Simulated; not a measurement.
# HfZr2Te6: from a guess to a relaxed structure, part 2 of 2

The task: take a trial cell of HfZr2Te6 to zero force and stress, then test the end with a random kick.

DFT PBE, scalar-relativistic, plane waves, PAW.

**8. Kicked and relaxed without symmetry**

Atoms are moved at random (σ = 0.05 Å a coordinate) and the cell is strained at random (σ = 1.5 % a component).

Contents of input.yaml:

```yaml
crystal:
  lattice:
    - [6.8884478511, 0.0555272106, 0.029241584]
    - [-3.3961359506, 6.0872668883, 0.1190634301]
    - [0.0301702908, 0.1592678524, 7.052215299]
  atoms:
    - { symbol: Zr, position: [0.3231531761, 0.6638206506, 0.006731536] }
    - { symbol: Zr, position: [0.6760660196, 0.3331971647, 0.0009564534] }
    - { symbol: Hf, position: [0.0097985589, 0.0107836298, 0.0013801814] }
    - { symbol: Te, position: [0.6770791892, 0.0081066676, 0.737133035] }
    - { symbol: Te, position: [0.3345940456, 0.3310983795, 0.7380432216] }
    - { symbol: Te, position: [0.991473628, 0.6605039019, 0.7459611648] }
    - { symbol: Te, position: [0.3340680426, 0.0017127202, 0.2617504206] }
    - { symbol: Te, position: [0.9996739621, 0.3211285868, 0.2560015431] }
    - { symbol: Te, position: [0.654093378, 0.6696482986, 0.2520424441] }
basis:
  ecutwfc: 420
kpoints:
  mp_grid: { grid: [6, 6, 4] }
hamiltonian:
  xc: pbe
scf:
  occupations: { method: gaussian, width: 0.2 }
  lower_state_search: "off"
output:
  forces: true
  stress: true
  eigenvalues: true
relax:
  adjacent_minimum: "off"
  f_tol: 0.025
  max_steps: 60
  cell: { stress_tol: 0.25 }
```

The run is started by

```console
> dft run input.yaml --threads 4 --pin off --max-ram 8192MiB --backend cpu --events-out ev --progress --plain --runs-dir out
```

Output:

```text
Warning: RAYON_NUM_THREADS=4 ignored (pool sized by the plan → 4); use --threads N
Engine: dft, aarch64-unknown-linux-gnu
Pseudopotentials: kind: paw
Pseudopotential: Zr, paw, valence charge 12, recommended cutoff 420 eV (normal), Zr.paw
Pseudopotential: Hf, paw, valence charge 26, recommended cutoff 420 eV (normal), Hf.paw
Pseudopotential: Te, paw, valence charge 16, recommended cutoff 420 eV (normal), Te.paw
Functional definition: PBE
  parameter kappa = 0.804
  parameter beta = 0.06672455060314922
  exchange = pbe_x(kappa = kappa, mu = beta*pi^2/3)
  correlation = pbe_c(beta = beta)
Crystal: 9 atoms, lattice volume = 296.891 Å³
Basis set: ecut = 420 eV, 5809 PW (Γ), exchange–correlation on 96×96×96 points (8 copies of the dense FFT grid, shifted against one another)
Bands: 88, of which v1, the nominal top of the filled ones, is band 73 counted from 1 (72 counted from 0)
Symmetry: 1 space group operations
Space group: P1 (ITA 1), of the structure as read, at distance tolerance 6.7e-5 Å
k-points: 76 of 144 (time reversal used)
Non-local potential: Zr, projectors of the file, l = 0: 3, l = 1: 2, l = 2: 2, l = 3: 2
Non-local potential: Hf, projectors of the file, l = 0: 3, l = 1: 2, l = 2: 2, l = 3: 3
Non-local potential: Te, projectors of the file, l = 0: 2, l = 1: 2, l = 2: 2, l = 3: 2
PAW form: soft (Blöchl's): semilocal exchange-correlation on the pseudo side does not see the compensation charge
PAW one-centre angular grid: Zr, 590 points (default); XC on 64 Gauss nodes
PAW one-centre angular grid: Hf, 590 points (default); XC on 64 Gauss nodes
PAW one-centre angular grid: Te, 590 points (default); XC on 64 Gauss nodes
Initial density: superposition of atomic densities (neutral atoms: chi_scale 0, normalization atom), corrected by the library's trained network
Initial wavefunctions: pseudopotential atomic-orbital guess
Functional: x = pbe(κ = 0.804, μ = 0.2195149727645171), c = pbe(β = 0.06672455060314922)
SCF iter   1: F=—  HF=-65976.340390 eV  |F-HF|=—  |Δ(HF+E_count)|=         —  Δρ=1.55e-3  dr2=5.59e-3  ethr=1.77e-3  ⟨swp⟩=6.0  Hψ=23454  notcnv=0
preconditioner: auto → LDOS  [metal: Δε(μ)=0.005 eV  Ē_g=8.622 eV  σ=0.200 eV  W_gap=0.01  n_scr=70 (ndim 8)  ℏωp=17.0 eV  f_vac=0.056  D(μ)=2.44/eV (n_scr^D=8)  β→1.0]
SCF iter   2: F=—  HF=-65976.343550 eV  |F-HF|=—  |Δ(HF+E_count)|=   3.16e-3  Δρ=5.93e-4  dr2=4.12e-3  ethr=3.83e-6  ⟨swp⟩=3.0  Hψ=14397  notcnv=0
SCF iter   3: F=—  HF=-65976.343045 eV  |F-HF|=—  |Δ(HF+E_count)|=   5.05e-4  Δρ=3.62e-4  dr2=1.77e-3  ethr=2.82e-6  ⟨swp⟩=2.0  Hψ=11609  notcnv=0
SCF iter   4: F=—  HF=-65976.342818 eV  |F-HF|=—  |Δ(HF+E_count)|=   2.27e-4  Δρ=1.25e-4  dr2=1.61e-4  ethr=1.21e-6  ⟨swp⟩=2.0  Hψ=7592  notcnv=0
SCF iter   5: F=—  HF=-65976.342786 eV  |F-HF|=—  |Δ(HF+E_count)|=   3.19e-5  Δρ=2.83e-5  dr2=1.19e-5  ethr=1.10e-7  ⟨swp⟩=2.0  Hψ=11590  notcnv=0
SCF iter   6: F=—  HF=-65976.343006 eV  |F-HF|=—  |Δ(HF+E_count)|=   2.20e-4  Δρ=6.28e-6  dr2=3.40e-7  ethr=8.15e-9  ⟨swp⟩=2.0  Hψ=7645  notcnv=0
SCF iter   7: F=-65976.343006 eV  HF=-65976.343006 eV  |F-HF|=4.26e-9  |Δ(HF+E_count)|=   2.55e-8  Δρ=1.91e-6  dr2=1.21e-8  ethr=6.85e-11  ⟨swp⟩=10.4  Hψ=30148  notcnv=0
SCF 1 converged in 7 iterations: F = -65976.343006 eV  dr2 = 1.21e-8
relax step   1: F+E_penalty+E_count = -65976.34300583 eV  Δ(F+E_penalty+E_count) = +0.000e0 eV  max|allowed force component| = 7.329e-1 eV/Å  Δτ_max = 0.0000 Å  P = -1.949 GPa  Ω = 296.891 Å³  (7 SCF iters, dr2 threshold 1.00e-7 eV, accepted)
Crystal: 9 atoms, lattice volume = 289.149 Å³
Basis set: ecut = 420 eV, 5677 PW (Γ), exchange–correlation on 96×96×96 points (8 copies of the dense FFT grid, shifted against one another)
Initial density: handed on by an earlier stage of this run
Initial wavefunctions: those handed on with the density
iter 1 solved again at ethr=3.32e-4 eV; its pass at ethr=3.10e-3 eV (dr2=4.84e-1 eV) is discarded
SCF iter   1: F=—  HF=-65976.605010 eV  |F-HF|=—  |Δ(HF+E_count)|=         —  Δρ=1.05e-2  dr2=4.90e-1  ethr=3.32e-4  ⟨swp⟩=1.0  Hψ=29356  notcnv=0
preconditioner: auto → LDOS  [metal: Δε(μ)=0.037 eV  Ē_g=8.804 eV  σ=0.200 eV  W_gap=0.11  n_scr=70 (ndim 8)  ℏωp=17.2 eV  f_vac=0.078  D(μ)=2.52/eV (n_scr^D=8)  β→1.0]
SCF iter   2: F=—  HF=-65976.641069 eV  |F-HF|=—  |Δ(HF+E_count)|=   3.61e-2  Δρ=8.86e-3  dr2=5.97e-1  ethr=3.32e-4  ⟨swp⟩=3.2  Hψ=14293  notcnv=0  defer=1
SCF iter   3: F=—  HF=-65976.501913 eV  |F-HF|=—  |Δ(HF+E_count)|=   1.39e-1  Δρ=1.39e-3  dr2=1.14e-2  ethr=3.32e-4  ⟨swp⟩=3.0  Hψ=13352  notcnv=0  defer=29
SCF iter   4: F=—  HF=-65976.500524 eV  |F-HF|=—  |Δ(HF+E_count)|=   1.39e-3  Δρ=4.85e-4  dr2=1.37e-3  ethr=7.78e-6  ⟨swp⟩=2.0  Hψ=12253  notcnv=0  defer=29
SCF iter   5: F=—  HF=-65976.500319 eV  |F-HF|=—  |Δ(HF+E_count)|=   2.05e-4  Δρ=1.39e-4  dr2=9.20e-5  ethr=9.39e-7  ⟨swp⟩=2.0  Hψ=11740  notcnv=0  defer=29
SCF iter   6: F=—  HF=-65976.500482 eV  |F-HF|=—  |Δ(HF+E_count)|=   1.63e-4  Δρ=4.17e-5  dr2=3.73e-6  ethr=6.30e-8  ⟨swp⟩=2.6  Hψ=12319  notcnv=0  defer=31
SCF iter   7: F=-65976.500486 eV  HF=-65976.500485 eV  |F-HF|=4.06e-7  |Δ(HF+E_count)|=   3.27e-6  Δρ=1.40e-5  dr2=3.75e-7  ethr=6.16e-10  ⟨swp⟩=8.4  Hψ=36300  notcnv=0
SCF 2 converged in 7 iterations: F = -65976.500486 eV  dr2 = 3.75e-7
relax step   2: F+E_penalty+E_count = -65976.50048563 eV  Δ(F+E_penalty+E_count) = -1.575e-1 eV  max|allowed force component| = 6.138e-1 eV/Å  Δτ_max = 0.1940 Å  P = +1.896 GPa  Ω = 289.149 Å³  energy of the carried Pulay correction = +1.092e-3 eV  (7 SCF iters, dr2 threshold 9.00e-7 eV, accepted)
Crystal: 9 atoms, lattice volume = 290.525 Å³
Basis set: ecut = 420 eV, 5689 PW (Γ), exchange–correlation on 96×96×96 points (8 copies of the dense FFT grid, shifted against one another)
iter 1 solved again at ethr=8.42e-5 eV; its pass at ethr=3.10e-3 eV (dr2=1.23e-1 eV) is discarded
SCF iter   1: F=—  HF=-65976.651377 eV  |F-HF|=—  |Δ(HF+E_count)|=         —  Δρ=7.05e-3  dr2=1.26e-1  ethr=8.42e-5  ⟨swp⟩=2.0  Hψ=32380  notcnv=0
preconditioner: auto → LDOS  [metal: Δε(μ)=0.006 eV  Ē_g=8.755 eV  σ=0.200 eV  W_gap=0.02  n_scr=70 (ndim 8)  ℏωp=17.2 eV  f_vac=0.067  D(μ)=2.49/eV (n_scr^D=8)  β→1.0]
SCF iter   2: F=—  HF=-65976.668940 eV  |F-HF|=—  |Δ(HF+E_count)|=   1.76e-2  Δρ=5.34e-3  dr2=1.27e-1  ethr=8.42e-5  ⟨swp⟩=2.1  Hψ=13159  notcnv=0
SCF iter   3: F=—  HF=-65976.625485 eV  |F-HF|=—  |Δ(HF+E_count)|=   4.35e-2  Δρ=9.11e-4  dr2=3.34e-3  ethr=8.42e-5  ⟨swp⟩=2.0  Hψ=12060  notcnv=0
SCF iter   4: F=—  HF=-65976.625127 eV  |F-HF|=—  |Δ(HF+E_count)|=   3.58e-4  Δρ=2.95e-4  dr2=8.22e-4  ethr=2.29e-6  ⟨swp⟩=2.1  Hψ=12232  notcnv=0
SCF iter   5: F=—  HF=-65976.625190 eV  |F-HF|=—  |Δ(HF+E_count)|=   6.33e-5  Δρ=7.59e-5  dr2=1.69e-5  ethr=5.63e-7  ⟨swp⟩=2.1  Hψ=8543  notcnv=0
SCF iter   6: F=—  HF=-65976.625201 eV  |F-HF|=—  |Δ(HF+E_count)|=   1.13e-5  Δρ=4.10e-5  dr2=4.68e-6  ethr=1.16e-8  ⟨swp⟩=2.0  Hψ=12305  notcnv=0
SCF iter   7: F=-65976.625201 eV  HF=-65976.625201 eV  |F-HF|=2.27e-7  |Δ(HF+E_count)|=   5.69e-7  Δρ=1.23e-5  dr2=1.87e-7  ethr=6.16e-10  ⟨swp⟩=6.5  Hψ=41832  notcnv=0
SCF 3 converged in 7 iterations: F = -65976.625201 eV  dr2 = 1.87e-7
relax step   3: F+E_penalty+E_count = -65976.62520092 eV  Δ(F+E_penalty+E_count) = -1.247e-1 eV  max|allowed force component| = 7.485e-2 eV/Å  Δτ_max = 0.2000 Å  P = +0.024 GPa  Ω = 290.525 Å³  energy of the carried Pulay correction = +8.960e-4 eV  (7 SCF iters, dr2 threshold 9.00e-7 eV, accepted)
[... 11 lines left out ...]
relax step   4: F+E_penalty+E_count = -65976.63803789 eV  Δ(F+E_penalty+E_count) = -1.284e-2 eV  max|allowed force component| = 1.103e-2 eV/Å  Δτ_max = 0.0708 Å  P = +0.125 GPa  Ω = 289.580 Å³  energy of the carried Pulay correction = +1.031e-3 eV  (6 SCF iters, dr2 threshold 3.72e-7 eV, accepted)
Initial wavefunctions: pseudopotential atomic-orbital guess (no wavefunctions were taken with the density)
iter 1 solved again at ethr=3.51e-7 eV; its pass at ethr=3.10e-3 eV (dr2=5.13e-4 eV) is discarded
SCF iter   1: F=—  HF=-65976.636216 eV  |F-HF|=—  |Δ(HF+E_count)|=         —  Δρ=1.23e-4  dr2=1.53e-6  ethr=3.51e-7  ⟨swp⟩=3.8  Hψ=41142  notcnv=0
preconditioner: auto → LDOS  [metal: Δε(μ)=0.036 eV  Ē_g=8.763 eV  σ=0.200 eV  W_gap=0.10  n_scr=70 (ndim 8)  ℏωp=17.2 eV  f_vac=0.061  D(μ)=2.40/eV (n_scr^D=8)  β→1.0]
SCF iter   2: F=—  HF=-65976.637129 eV  |F-HF|=—  |Δ(HF+E_count)|=   9.14e-4  Δρ=1.39e-5  dr2=8.74e-7  ethr=1.05e-9  ⟨swp⟩=3.0  Hψ=13597  notcnv=0
SCF iter   3: F=—  HF=-65976.637124 eV  |F-HF|=—  |Δ(HF+E_count)|=   5.30e-6  Δρ=1.09e-5  dr2=2.63e-7  ethr=5.98e-10  ⟨swp⟩=3.0  Hψ=12788  notcnv=0
SCF iter   4: F=—  HF=-65976.637128 eV  |F-HF|=—  |Δ(HF+E_count)|=   4.14e-6  Δρ=3.13e-6  dr2=1.05e-8  ethr=1.80e-10  ⟨swp⟩=2.0  Hψ=12236  notcnv=0
SCF iter   5: F=-65976.637129 eV  HF=-65976.637129 eV  |F-HF|=1.91e-8  |Δ(HF+E_count)|=   4.29e-7  Δρ=6.74e-7  dr2=1.03e-9  ethr=1.54e-12  ⟨swp⟩=6.9  Hψ=27368  notcnv=0
SCF 5 converged in 5 iterations: F = -65976.637129 eV  dr2 = 1.03e-9
relax step   5: F+E_penalty+E_count = -65976.63712866 eV  Δ(F+E_penalty+E_count) = +9.092e-4 eV  max|allowed force component| = 1.112e-2 eV/Å  Δτ_max = 0.0000 Å  P = +0.124 GPa  Ω = 289.580 Å³  stress off target by 1.79e-1 GPa  SCF on the basis re-selected at this cell (its energy is not comparable with the rows above)  (5 SCF iters)
basis re-selected at this cell: Δ(F+E_penalty+E_count) = +9.092e-4 eV, ΔP = -0.001 GPa vs the last step (what re-selecting the basis moved, of the pressure what is left beyond the Pulay correction that the steps carried, after the strain that the cell walked since its last selection, with what the two solves' SCF thresholds leave and, on support functions, any second-order correction that the steps lacked; it is no measure of the basis error at this ecutwfc). This SCF's stress stands 1.79e-1 GPa from its target on what of the cell is left free (relax.cell.stress_tol is 2.50e-1 GPa) and its largest allowed force component is 1.11e-2 eV/Å (relax.f_tol is 2.50e-2 eV/Å): within both
SCF converged after 5 iterations
Free energy (F): -65976.637129 eV
Harris-Foulkes:  -65976.637129 eV  (|F-HF|=1.91e-8)
Internal energy: -65976.589077 eV  (E = F + TS)
E sigma→0 (E₀):  -65976.613103 eV
Entropy (-TS):   -0.048052 eV (-5.339 meV/atom)
Fermi energy:    9.366140 eV
--- Per-component energies (eV) ---
  E_band       = -2049.479355
  E_kinetic    = 2165.663167
  E_local      = -18037.474709  (includes V_loc(G=0)·N_el)
  E_nonlocal   = -2946.152070
  E_hartree    = 9528.030308
  E_xc         = -1367.560356
  E_vxc        = -1270.840626  (∫ρ·V_xc dr)
  E_paw        = -40809.587281  (= ΣΔE_a)
  E_vpaw       = -1016.732098  (= ΣTr[D̂ρ^β])
  E_aug_tail   = -0.001134  (compensation charges beyond the density's cutoff)
  E_ewald      = -14509.507003
  E_smearing   = -0.048052  (= −TS)
  E_closure    = -0.000000  (closes the sum)
  Σ components = -65976.637129   (vs F -65976.637129, Δ=0.00e0)
--- Forces (eV/Å), atoms counted from 1 ---
  atom   1  Zr    -0.00196217     0.00352432     0.00170144
  atom   2  Zr     0.00413041     0.00262188     0.00152311
  atom   3  Hf     0.00061356     0.00237917     0.00009025
  atom   4  Te     0.00138996     0.00753417    -0.01092871
  atom   5  Te     0.00301616     0.00726754    -0.00914453
  atom   6  Te     0.00311123     0.00585011    -0.01112327
  atom   7  Te    -0.00279288    -0.01076070     0.01045708
  atom   8  Te    -0.00586153    -0.00843236     0.01002490
  atom   9  Te    -0.00164469    -0.00998425     0.00740027
  max |Σ_I F_I| component: 5.24e-7 eV/Å
--- Stress (GPa, compression-positive) ---
        0.120661      -0.035866      -0.017262
       -0.035866       0.157347      -0.014705
       -0.017262      -0.014705       0.094283
  P = ⅓ Tr σ = 0.1241 GPa (1.241 kbar)
--- Band table (eV; the first three rows and the last of 76) ---
  k-point 0: bands = ["-53.4436", "-40.2840", "-40.2798", "-26.9405", "-26.9402", "-26.9401", "-26.9383", "-26.9381", "-26.9369", "-26.9366", "-26.9363", "-26.9361", "-26.9359", "-26.9357", "-26.9339", "-26.9229", "-26.9226", "-26.9225", "-26.9223", "-26.9222", "-26.9213", "-26.9212", "-26.9210", "-26.9208", "-26.9203", "-26.9202", "-26.9196", "-26.9126", "-26.9115", "-26.9097", "-26.9094", "-26.9094", "-26.9092", "-22.0829", "-22.0825", "-22.0347", "-18.3305", "-18.3300", "-18.2835", "-18.2821", "-18.2810", "-18.2614", "-3.4347", "-3.4271", "-3.4066", "-3.4062", "-3.4053", "-3.4045", "-3.4041", "-2.4505", "-1.3122", "-0.9785", "-0.9694", "-0.9625", "-0.9541", "4.6049", "5.3158", "5.6537", "5.8956", "5.9004", "5.9283", "5.9335", "7.0401", "7.0769", "7.1308", "7.1519", "7.1672", "7.3275", "7.3826", "7.3923", "9.1855", "9.8349", "9.8580", "10.0387", "10.1614", "10.1738", "10.8412", "10.9832", "11.3880", "11.4002", "11.6667", "11.6763", "12.4656", "12.4759", "12.6983", "12.7043", "13.2018", "13.2119"]
  k-point 1: bands = ["-53.4436", "-40.2840", "-40.2798", "-26.9408", "-26.9404", "-26.9403", "-26.9381", "-26.9379", "-26.9371", "-26.9363", "-26.9363", "-26.9361", "-26.9359", "-26.9357", "-26.9337", "-26.9229", "-26.9226", "-26.9225", "-26.9222", "-26.9221", "-26.9214", "-26.9211", "-26.9210", "-26.9207", "-26.9204", "-26.9203", "-26.9197", "-26.9125", "-26.9117", "-26.9097", "-26.9094", "-26.9093", "-26.9091", "-22.0829", "-22.0825", "-22.0347", "-18.3305", "-18.3300", "-18.2835", "-18.2821", "-18.2810", "-18.2614", "-3.4347", "-3.4271", "-3.4066", "-3.4062", "-3.4055", "-3.4044", "-3.4040", "-2.3567", "-1.4665", "-0.9754", "-0.9708", "-0.9618", "-0.9580", "4.9827", "5.4499", "5.7710", "5.8144", "5.8152", "5.8627", "5.8635", "6.9283", "7.1051", "7.2080", "7.2294", "7.2704", "7.2903", "7.4007", "7.4130", "8.1318", "9.7648", "9.7769", "10.1536", "10.1660", "10.4278", "10.8483", "11.0660", "11.1310", "11.1397", "11.3592", "11.3656", "12.8777", "12.8818", "13.0135", "13.0170", "13.4271", "13.4299"]
  k-point 2: bands = ["-53.4436", "-40.2840", "-40.2798", "-26.9410", "-26.9406", "-26.9404", "-26.9379", "-26.9378", "-26.9373", "-26.9363", "-26.9362", "-26.9361", "-26.9359", "-26.9357", "-26.9335", "-26.9229", "-26.9227", "-26.9224", "-26.9221", "-26.9220", "-26.9217", "-26.9211", "-26.9209", "-26.9205", "-26.9205", "-26.9204", "-26.9199", "-26.9122", "-26.9119", "-26.9096", "-26.9093", "-26.9093", "-26.9091", "-22.0829", "-22.0825", "-22.0347", "-18.3305", "-18.3300", "-18.2835", "-18.2821", "-18.2810", "-18.2615", "-3.4348", "-3.4271", "-3.4066", "-3.4062", "-3.4056", "-3.4044", "-3.4040", "-2.2203", "-1.6605", "-0.9720", "-0.9679", "-0.9663", "-0.9614", "5.4073", "5.7445", "5.7451", "5.8044", "5.8056", "5.8149", "5.9337", "6.6838", "6.8463", "7.1342", "7.3638", "7.3833", "7.3860", "7.4062", "7.4249", "7.4421", "9.6967", "9.7001", "10.1446", "10.1574", "10.5537", "10.8545", "10.9187", "10.9243", "11.1263", "11.1461", "11.1496", "13.2394", "13.2459", "13.2730", "13.2805", "13.7627", "13.7654"]
  k-point 75: bands = ["-53.4436", "-40.2826", "-40.2812", "-26.9418", "-26.9398", "-26.9386", "-26.9386", "-26.9385", "-26.9376", "-26.9369", "-26.9364", "-26.9360", "-26.9356", "-26.9346", "-26.9344", "-26.9234", "-26.9230", "-26.9229", "-26.9222", "-26.9220", "-26.9217", "-26.9207", "-26.9206", "-26.9206", "-26.9204", "-26.9203", "-26.9195", "-26.9108", "-26.9106", "-26.9104", "-26.9102", "-26.9096", "-26.9092", "-22.0829", "-22.0824", "-22.0347", "-18.3349", "-18.3189", "-18.2929", "-18.2804", "-18.2731", "-18.2687", "-3.4349", "-3.4271", "-3.4067", "-3.4062", "-3.4053", "-3.4045", "-3.4041", "-1.5912", "-1.4918", "-1.3746", "-1.3470", "-1.2556", "-0.9025", "4.6572", "5.6125", "5.8067", "5.8434", "5.8894", "6.1034", "6.7942", "6.9519", "6.9587", "7.1802", "7.5111", "7.5388", "7.6839", "7.6935", "8.0964", "8.1883", "8.1939", "8.5966", "9.2110", "10.3390", "10.5042", "10.5921", "10.7566", "11.5777", "11.7214", "11.8654", "11.9836", "12.3014", "12.5437", "12.6285", "12.7990", "13.2438", "13.3312"]
--- Relaxed structure (4 steps of the walk, 4 accepted, 1 SCFs on fresh bases) ---
  F+E_penalty+E_count = -65976.63712866 eV   max|allowed force component| = 1.112e-2 eV/Å   (the final SCF, on the basis selected at the relaxed cell)
  cell:  # Å, volume = 289.5797 Å³
    - [6.877799905127561, 0.0057453310506170125, -0.0008249615962071348]
    - [-3.4337247979617627, 5.950653775447045, -0.015641346106059925]
    - [-0.00046387133294344823, -0.01803058574131222, 7.07208626482446]
  atoms:
    - { symbol: Zr, position: [0.3333065569828122, 0.6665369305681352, -5.784234474545376e-5] }
    - { symbol: Zr, position: [0.6665264622423697, 0.33325765853025874, -2.290967884501741e-5] }
    - { symbol: Hf, position: [-7.114607950995221e-5, -9.990801503293763e-5, 4.910505730446497e-5] }
    - { symbol: Te, position: [0.6677906318650318, -0.0019340740744144104, 0.7467624780766745] }
    - { symbol: Te, position: [0.3300773038327843, 0.3291914631900512, 0.7466836572064177] }
    - { symbol: Te, position: [0.9989396959102043, 0.666873729504519, 0.7467667256797477] }
    - { symbol: Te, position: [0.33235661970246916, 0.0020554815166883562, 0.2532406303397365] }
    - { symbol: Te, position: [1.0011729818512558, 0.3332561458169196, 0.2532449850683723] }
    - { symbol: Te, position: [0.6699008937925837, 0.6708625726628745, 0.25333317059533683] }
```

Run time: 5.6 min. Hardware: 4 threads of Arm Neoverse V1, shared host; peak memory 1.8 GiB.

Relaxation path:

```
step  E - E(step 1) (eV/cell)  largest force component (eV/Å)  pressure (GPa)  volume (Å³)
   1                   0.0000                          0.7329           -1.95       296.89
   2                  -0.1575                          0.6138            1.90       289.15
   3                  -0.2822                          0.0749            0.02       290.52
   4                  -0.2950                          0.0110            0.12       289.58
   5                  -0.2941                          0.0111            0.12       289.58
```

Step 1 is the start. Step 5 repeats the geometry before it on a plane-wave basis chosen anew for that cell, so its energy need not be comparable with the rows above.

|  | before | after | change |
| --- | --- | --- | --- |
| a (Å) | 6.889 | 6.878 | -0.2 % |
| b (Å) | 6.972 | 6.870 | -1.5 % |
| c (Å) | 7.054 | 7.072 | +0.3 % |
| α (°) | 88.01 | 90.26 | +2.5 % |
| β (°) | 89.50 | 90.01 | +0.6 % |
| γ (°) | 118.69 | 119.94 | +1.1 % |
| volume (Å³/atom) | 32.99 | 32.18 | -2.5 % |
| shortest distance (Å) | 2.837 | 2.896 | +2.1 % |
| space group (0.01 Å) | P1 | P-1 | changed |

Change from the reference: +0.2 meV/atom, -1.1 % in volume. At a tolerance of 0.1 Å, which suits this loose relaxation, its space group is P-31m.

**9. Summary of results**

This closing draws on all 2 parts.

| quantity | value |
| --- | --- |
| symmetry at the end (tolerance 0.05 Å) | space group P-31m (No. 162) |
| conventional cell | a = 6.894 Å, b = 6.894 Å, c = 7.113 Å, α = 90.00°, β = 90.00°, γ = 120.00° |
| volume | 32.54 Å³/atom |
| energy over the elements | -0.87 eV/atom |
| gap on the mesh | none (metal) |

The space group P-31m (No. 162) is kept, at nearly the size of the first guess. A negative formation energy is needed for stability but isn't enough; other structures and compounds were not set against it here. It survived the kick, though modes of other wave vectors, which need another repeat, weren't probed. Spin-orbit coupling is left out for Hf, Te. Where a structure here is layered, its layers are held mostly by dispersion, which this level lacks, so their spacing and the stiffness across them are unreliable there. Other magnetic orders were not searched.
